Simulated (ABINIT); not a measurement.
# TiTe (F-43m) in ABINIT: single point with PBE

Aim: the single point of TiTe with PBE.

Program: ABINIT 10.8.3 (patched build). These are calculated values, not measurements. Logs are shortened: lines on timing, memory, paths and dates and some standing lists are left out, and cuts for length are marked. The log counts tension as positive stress, the text compression.

### 1 The structure

Symmetry: F-43m, No. 216, cubic system. Conventional cell: a = 6.621 Å, b = 6.621 Å, c = 6.621 Å, α = 90.00°, β = 90.00°, γ = 90.00°. Around Ti (site symmetry -43m) lie 4 Te at 2.87 Å. Te (site symmetry -43m) has 4 Ti at 2.87 Å as nearest neighbours.

The cell comes from a database or a generator and needn't be the stable form of this composition.

### 2 Single point, PBE

The input, run.abi:

```
# Pseudopotentials
pp_dirpath "./"
pseudos "Ti.upf, Te.upf"

# Structure
acell 4.6818939488 4.6818939488 4.6818939488 Angstrom
rprim
     0.0000000000     0.7071067812     0.7071067812
     0.7071067812     0.0000000000     0.7071067812
     0.7071067812     0.7071067812     0.0000000000
ntypat 2
znucl 22 52
natom 2
typat 1 2
xred
     0.0000000000     0.0000000000     0.0000000000
     0.2500000000     0.2500000000     0.2500000000

# Plane-wave basis
ecut 35.0

# k points
kptopt 1
ngkpt 5 5 5
nshiftk 1
shiftk 0.0 0.0 0.0

# Exchange and correlation
ixc 11

# Bands and occupations
nband 18
occopt 3
tsmear 0.05 eV

# SCF cycle
nstep 100
tolvrs 1.0e-10

# Output
iomode 3
prtwf 0
prtden 0
prteig 0
prtebands 0
enunit 1
```

Potentials or basis: PseudoDojo NC SR PBE v0.4.1 standard.

Command:

```sh
mpirun --bind-to none -np 4 abinit run.abi > log 2>&1
```

run.abo:

```text
.Version 10.8.3 of ABINIT
 Symmetries : space group F-4 3 m (#216); Bravais cF (face-center cubic)
================================================================================
 Values of the parameters that define the memory need of the present run
     intxc =       0    ionmov =       0      iscf =       7    lmnmax =       6
     lnmax =       6     mgfft =      48  mpssoang =       3    mqgrid =    3001
     natom =       2  nloc_mem =       1    nspden =       1   nspinor =       1
    nsppol =       1      nsym =      24    n1xccc =    2501    ntypat =       2
    occopt =       3   xclevel =       2
       mpw =        4856          nfft =      110592          nkpt =          10
================================================================================
================================================================================

--------------------------------------------------------------------------------
------------- Echo of variables that govern the present computation ------------
--------------------------------------------------------------------------------
 -outvars: echo values of preprocessed input variables --------
            acell      8.8474973138E+00  8.8474973138E+00  8.8474973138E+00 Bohr
              amu      4.78800000E+01  1.27600000E+02
             ecut      3.50000000E+01 Hartree
           enunit           1
              ixc          11
         kptrlatt        5    0    0      0    5    0      0    0    5
          kptrlen      4.42374866E+01
            natom           2
            nband          18
            ngfft          48      48      48
             nkpt          10
            nstep         100
             nsym          24
           ntypat           2
           occopt           3
           prtden           0
        prtebands           0
           prteig           0
            prtwf           0
            rprim      0.0000000000E+00  7.0710678120E-01  7.0710678120E-01
                       7.0710678120E-01  0.0000000000E+00  7.0710678120E-01
                       7.0710678120E-01  7.0710678120E-01  0.0000000000E+00
          spgroup         216
           tolvrs      1.00000000E-10
           tsmear      1.83746611E-03 Hartree
            typat      1  2
           xangst      0.0000000000E+00  0.0000000000E+00  0.0000000000E+00
                       1.6552994800E+00  1.6552994800E+00  1.6552994800E+00
            xcart      0.0000000000E+00  0.0000000000E+00  0.0000000000E+00
                       3.1280626736E+00  3.1280626736E+00  3.1280626736E+00
             xred      0.0000000000E+00  0.0000000000E+00  0.0000000000E+00
                       2.5000000000E-01  2.5000000000E-01  2.5000000000E-01
            znucl       22.00000   52.00000

================================================================================

 chkinp: Checking input parameters for consistency.

[... 96 lines left out ...]
...

 Integrated electronic density in atomic spheres:
 ------------------------------------------------
 Atom  Sphere_radius  Integrated_density
    1        2.00000          9.49801955
    2        2.00000         11.96801264
================================================================================

 ----iterations are completed or convergence reached----

 Mean square residual over all n,k,spin=   50.476E-08; max=  89.315E-06
 reduced coordinates (array xred) for    2 atoms
       0.000000000000      0.000000000000      0.000000000000
       0.250000000000      0.250000000000      0.250000000000
 rms dE/dt=  1.5232E-27; max dE/dt=  2.1541E-27; dE/dt below (all hartree)
    1      -0.000000000000     -0.000000000000      0.000000000000
    2       0.000000000000      0.000000000000      0.000000000000

 cartesian coordinates (angstrom) at end:
    1      0.00000000000000     0.00000000000000     0.00000000000000
    2      1.65529948002786     1.65529948002786     1.65529948002786

 cartesian forces (hartree/bohr) at end:
    1     -0.00000000000000    -0.00000000000000     0.00000000000000
    2      0.00000000000000     0.00000000000000    -0.00000000000000
 frms,max,avg= 1.6483119E-28 2.5824085E-28   0.000E+00  0.000E+00  0.000E+00 h/b

 cartesian forces (eV/Angstrom) at end:
    1     -0.00000000000000    -0.00000000000000     0.00000000000000
    2      0.00000000000000     0.00000000000000    -0.00000000000000
 frms,max,avg= 8.4759608E-27 1.3279278E-26   0.000E+00  0.000E+00  0.000E+00 e/A
 length scales=  8.847497313777  8.847497313777  8.847497313777 bohr
              =  4.681893948800  4.681893948800  4.681893948800 angstroms
 Fermi (or HOMO) energy (eV) =   4.05193   Average Vxc (eV)=  -8.58105
 Eigenvalues (   eV  ) for nkpt=  10  k points:
 kpt#   1, nband= 18, wtk=  0.00800, kpt=  0.0000  0.0000  0.0000 (reduced coord)
 -53.77329  -33.18438  -33.18438  -33.18438  -33.17168  -33.17168  -30.03558  -30.03558
 -30.03558   -7.84545    1.10339    1.10339    1.10339    4.15117    4.15117    4.97165
   6.28065    6.28065
 prteigrs : prtvol=0 or 1, do not print more k-points.

--- !EnergyTerms
iteration_state     : {dtset: 1, }
comment             : Components of total free energy in Hartree
kinetic             :  8.06185234921690E+01
hartree             :  5.00811969913231E+01
xc                  : -3.32891000307435E+01
Ewald energy        : -8.55916451181688E+01
psp_core            :  2.93925815897575E+00
local_psp           : -1.49863745412322E+02
non_local_psp       : -2.91011434315807E+01
internal            : -1.64206655350347E+02
'-kT*entropy'       : -1.87297669368452E-03
total_energy        : -1.64208528327041E+02
total_energy_eV     : -4.46834168919123E+03
band_energy         : -2.28891243342422E+01
...

 Cartesian components of stress tensor (hartree/bohr^3)
  sigma(1 1)=  2.25826330E-04  sigma(3 2)=  0.00000000E+00
  sigma(2 2)=  2.25826330E-04  sigma(3 1)=  0.00000000E+00
  sigma(3 3)=  2.25826330E-04  sigma(2 1)=  0.00000000E+00

-Cartesian components of stress tensor (GPa)         [Pressure= -6.6440E+00 GPa]
- sigma(1 1)=  6.64404000E+00  sigma(3 2)=  0.00000000E+00
- sigma(2 2)=  6.64404000E+00  sigma(3 1)=  0.00000000E+00
- sigma(3 3)=  6.64404000E+00  sigma(2 1)=  0.00000000E+00

== END DATASET(S) ==============================================================
================================================================================

 -outvars: echo values of variables after computation  --------
            acell      8.8474973138E+00  8.8474973138E+00  8.8474973138E+00 Bohr
           etotal     -1.6420852833E+02
            fcart     -8.6080283681E-29 -8.6080283681E-29  2.5824085104E-28
                       8.6080283681E-29  8.6080283681E-29 -2.5824085104E-28
            rprim      0.0000000000E+00  7.0710678120E-01  7.0710678120E-01
                       7.0710678120E-01  0.0000000000E+00  7.0710678120E-01
                       7.0710678120E-01  7.0710678120E-01  0.0000000000E+00
           strten      2.2582632957E-04  2.2582632957E-04  2.2582632957E-04
                       0.0000000000E+00  0.0000000000E+00  0.0000000000E+00
           xangst      0.0000000000E+00  0.0000000000E+00  0.0000000000E+00
                       1.6552994800E+00  1.6552994800E+00  1.6552994800E+00
             xred      0.0000000000E+00  0.0000000000E+00  0.0000000000E+00
                       2.5000000000E-01  2.5000000000E-01  2.5000000000E-01
 Calculation completed.
```

Wall time 13 s (4 MPI ranks of Arm Neoverse V2, shared host); peak memory 0.36 GiB.

What came out:

| Item | Value |
| --- | --- |
| Free energy | -4468.3417 eV |
| Band gap on the k mesh | none (metal or under the smearing width) |
| Valence electrons inside the program's atomic spheres | Ti 9.50; Te 11.97 |

Caveat: the cutoff is too short for stress, so the log's stress isn't used.
